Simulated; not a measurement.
All numbers below come from DFT PBE, scalar-relativistic, plane waves, PAW. All cells share a 420 eV cutoff and Γ-centred k meshes spaced at most about 0.3 Å⁻¹ (about 0.25 or finer for metals, 2π included). No spin polarisation.

These are static total energies at zero pressure.

Compare these two cells of Ca₂Al₂O₃, each relaxed at this level.

A.

```cif
data_structure
_symmetry_space_group_name_H-M 'P-3m1'
_symmetry_Int_Tables_number 164
_cell_length_a 3.4695
_cell_length_b 3.4695
_cell_length_c 10.4469
_cell_angle_alpha 90.000
_cell_angle_beta 90.000
_cell_angle_gamma 120.000
_cell_volume 108.90
loop_
_atom_site_label
_atom_site_type_symbol
_atom_site_symmetry_multiplicity
_atom_site_Wyckoff_symbol
_atom_site_fract_x
_atom_site_fract_y
_atom_site_fract_z
_atom_site_occupancy
Ca1 Ca 2 d 0.33333 0.66667 0.63311 1
Al1 Al 2 d 0.33333 0.66667 0.08463 1
O1 O 2 d 0.33333 0.66667 0.24894 1
O2 O 1 b 0.00000 0.00000 0.50000 1
```

B.

```cif
data_structure
_symmetry_space_group_name_H-M 'R-3m:H'
_symmetry_Int_Tables_number 166
_cell_length_a 5.3964
_cell_length_b 5.3964
_cell_length_c 12.5334
_cell_angle_alpha 90.000
_cell_angle_beta 90.000
_cell_angle_gamma 120.000
_cell_volume 316.08
loop_
_atom_site_label
_atom_site_type_symbol
_atom_site_symmetry_multiplicity
_atom_site_Wyckoff_symbol
_atom_site_fract_x
_atom_site_fract_y
_atom_site_fract_z
_atom_site_occupancy
Ca1 Ca 3 a 0.00000 0.00000 0.00000 1
Ca2 Ca 3 b 0.33333 0.66667 0.16667 1
Al1 Al 6 c 0.33333 0.66667 0.42364 1
O1 O 9 d 0.33333 0.16667 0.16667 1
```

**Question.** Which is lower in energy, and by how much?

**Answer.** B is lower, by 47 meV/atom. A has space group P-3m1 (No. 164), 15.6 Å³/atom and no gap on its mesh; B has space group R-3m (No. 166), 15.1 Å³/atom and no gap. Counting O atoms around Al and Ca (those within 1.25 times the shortest such distance or 1.15 times the sum of covalent radii, 1.27 where that leaves under three), A has Ca 6, Al 1 and B has Ca 6, Al 3. The denser one is the lower, and pressure would at first widen the difference. Origin: A, invented, then shaken at random and relaxed again; B, invented. The lowest form computed isn't among them: it has space group I2_13 (No. 199), 14.5 Å³/atom and lies 8 meV/atom below the best shown.

A magnetic state wasn't ruled out in cells without spin, among them P-3m1, R-3m. Cells relaxed within their symmetry can be saddle points. Some structure types and database cells were kept out of the candidates from the start, so a known form may be missing.
